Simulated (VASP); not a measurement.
Crystal: PtRh.

```xyz
2
Lattice="0.0000 2.5833 2.5833 2.5833 0.0000 2.5833 2.5833 2.5833 0.0000" Properties=species:S:1:pos:R:3 pbc="T T T"
Rh    2.5833    2.5833    2.5833
Pt    0.0000    0.0000    0.0000
```

The cell was built by a generator and needn't be a form met in nature.

| Property | Result |
| --- | --- |
| Program | VASP 6.6.1 |
| Task | relaxation of cell and atoms |
| Functional | LDA |
| Potentials or basis | VASP PAW LDA potentials, release 64 (Rh_pv, Pt) |
| Cutoff | 600 eV |
| k mesh | 7 × 7 × 7 |
| Occupations | fermi-dirac, width 0.05 eV |
| Spin | no spin polarisation |

At the start: pressure -12.0 GPa; volume 17.24 Å³/atom.

Q: Where does the relaxation end?

A: Over 7 steps the energy falls by 41.0 meV/atom and the volume is 16.22 Å³/atom (-5.9 %); space group Fm-3m (No. 225, to 0.05 Å).

Step by step:
| step | energy change (eV) | largest force (eV/Å) | pressure (GPa) | volume (Å³) |
| --- | --- | --- | --- | --- |
| 1 | 0.0000 | 0.0000 | -12.05 | 34.48 |
| 2 | 0.3885 | 0.0000 | 42.78 | 28.41 |
| 3 | -0.0818 | 0.0000 | -0.65 | 32.52 |
| 4 | -0.0819 | 0.0000 | -0.12 | 32.45 |
| 5 | -0.0819 | 0.0000 | 0.14 | 32.41 |
| 6 | -0.0819 | 0.0000 | -0.27 | 32.47 |
| 7 | -0.0819 | 0.0000 | -0.02 | 32.43 |

Final structure:
```yaml
crystal:
  lattice:
    - [0.00000, 2.53117, 2.53117]
    - [2.53117, 0.00000, 2.53117]
    - [2.53117, 2.53117, 0.00000]
  atoms:
    - { symbol: Rh, position: [0.50000, 0.50000, 0.50000] }
    - { symbol: Pt, position: [0.00000, 0.00000, 0.00000] }
```

The LDA cell relaxation behind this (2 atoms in its input) took 51 s (wall time) on one MPI rank of Intel Xeon Platinum 8559C (Emerald Rapids). Launch command: `mpirun -np 1 vasp_std > vasp.out`. The host was shared with other jobs.
